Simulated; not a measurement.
Level of theory: DFT PBE, scalar-relativistic, plane waves, PAW. Cutoff 420 eV, Γ-centred meshes of about 0.25 Å⁻¹ or finer for metals and 0.3 Å⁻¹ for insulators (2π included), Gaussian smearing. No spin polarisation.

Temperature and zero-point effects are left out.

Two relaxed structures of LaH2Rh3:

1.

```cif
data_structure
_symmetry_space_group_name_H-M 'Cmm2'
_symmetry_Int_Tables_number 35
_cell_length_a 4.6318
_cell_length_b 7.9768
_cell_length_c 5.2624
_cell_angle_alpha 90.000
_cell_angle_beta 90.000
_cell_angle_gamma 90.000
_cell_volume 194.43
loop_
_atom_site_label
_atom_site_type_symbol
_atom_site_symmetry_multiplicity
_atom_site_Wyckoff_symbol
_atom_site_fract_x
_atom_site_fract_y
_atom_site_fract_z
_atom_site_occupancy
La1 La 2 b 0.50000 0.00000 0.46575 1
H1 H 4 c 0.25000 0.25000 0.25583 1
Rh1 Rh 4 e 0.50000 0.66317 0.05042 1
Rh2 Rh 2 b 0.50000 0.00000 0.93593 1
```

2.

```cif
data_structure
_symmetry_space_group_name_H-M 'R-3m:H'
_symmetry_Int_Tables_number 166
_cell_length_a 4.6768
_cell_length_b 4.6768
_cell_length_c 12.7165
_cell_angle_alpha 90.000
_cell_angle_beta 90.000
_cell_angle_gamma 120.000
_cell_volume 240.88
loop_
_atom_site_label
_atom_site_type_symbol
_atom_site_symmetry_multiplicity
_atom_site_Wyckoff_symbol
_atom_site_fract_x
_atom_site_fract_y
_atom_site_fract_z
_atom_site_occupancy
La1 La 3 b 0.66667 0.33333 0.83333 1
H1 H 6 c 0.33333 0.66667 0.80765 1
Rh1 Rh 3 a 0.00000 0.00000 0.00000 1
Rh2 Rh 6 c 0.33333 0.66667 0.96656 1
```

**Question.** Which form is favoured at zero pressure, and by what margin per atom?

**Answer.** Cell 2 is lower, by 64 meV/atom. Cell 1 has space group Cmm2 (No. 35), 16.2 Å³/atom and no gap on its mesh; cell 2 has space group R-3m (No. 166), 13.4 Å³/atom and no gap. Counting H atoms around La and Rh (those within 1.25 times the shortest such distance or 1.15 times the sum of covalent radii; the shortest distance is added where it is long for a bond; a slash parts the counts of unlike sites), cell 1 has La 4, Rh 2/4 from 2.9 Å and cell 2 has La 6, Rh 1/2. The denser one is the lower, and pressure would at first widen the difference. Both come from trial cells of a structure search.

With hydrogen, zero-point motion can shift such differences by 10 meV/atom or more. Trial moments fell under 0.15 μB along the way in Cmm2 and R-3m; another start might hold them. With atoms moved at random, cell 2 came back. Cell 1 had no clear such test and can be a saddle point.

Wall times, where recorded: PBE single point (2 runs, 6 atoms), 21 to 27 s each on one thread; PBE cell relaxation (2 runs, 6 atoms), 2.9 to 3.1 min each on one thread; PBE phonon run, 7.6 min on 3 threads. They ran on Intel Xeon Platinum 8375C (Ice Lake). Launch command of the longest: `dft run input.yaml --threads 3 --pin off --max-ram 7680MiB --backend cpu --events-out ev --progress --plain --runs-dir out`. Each time covers all that its run computed. The hosts were shared with other jobs. The program was a development build.
